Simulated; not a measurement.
BAs in the h-MgO-type structure (no longer in that coordination), relaxed with r2SCAN, was run under altered settings. All numbers are computed, without spin polarisation but where a row says otherwise.

```
B As
1.0
     3.36586    0.00000    0.00000
    -1.68293    2.91492    0.00000
     0.00000    0.00000    8.74459
B As
2 2
Direct
  0.33333 0.66667 0.25000
  0.66667 0.33333 0.75000
  0.66667 0.33333 0.25000
  0.33333 0.66667 0.75000
```

The base run's other keys:
```yaml
kpoints:
  mp_grid: { grid: [6, 6, 2] }
hamiltonian:
  xc: hse06
scf:
  occupations: { method: fixed }
  n_extra_bands: 5
```

It takes 17 iterations with 1685 plane waves at 420 eV and 14 k points, and leaves a mean stress of -0.12 GPa. The gap over this mesh is 1.133 eV. It ran on 4 threads of Arm Neoverse N1, on a shared host.

Outcomes, with energy and stress as changes against the base:
```tsv
setting	outcome	ΔF (meV/atom)	Δ mean stress (GPa)	gap on the mesh (eV)	iterations	wall time
PBE hybrid, exx coeff 0.5, omega 0.2078 1/Å	converged	–	-1.4	1.662	21	28 s
scf.exx.singularity: wigner_seitz	converged	0.0	0.0	1.133	17	24 s
scf.exx.q_mesh: [5, 5, 5]	refused	–	–	–	–	0.63 s
scf.occupations: fermi_dirac 0.05	converged	0.0	0.0	1.133	16	24 s
```
A dash marks a value that wasn't obtained or can't be compared. Stress is positive in compression. The base took 24 s. The base's mesh is coarse for a hybrid, so its own values aren't converged.

- PBE hybrid, exx coeff 0.5, omega 0.2078 1/Å. That is 50 % exact exchange, screened with ω = 0.2078 1/Å, against HSE06's 25 % screened at 0.208 1/Å. The mean stress moves by -1.4 GPa and the gap on the mesh by +0.529 eV (to 1.662). Totals of different functionals aren't comparable.
- scf.exx.q_mesh: [5, 5, 5]. It is rejected at once. Error: invalid value for `scf.exx.q_mesh`: must divide elementwise kpoints.mp_grid.grid

Within 1 meV an atom, 0.1 GPa and 0.005 eV of the base stay: scf.exx.singularity: wigner_seitz; scf.occupations: fermi_dirac 0.05.

The runs are scalar-relativistic, without spin-orbit coupling.

The stress of a hybrid is loosely converged in these runs.

The meshes of the hybrids are coarse, so their gaps aren't converged to the digits shown.
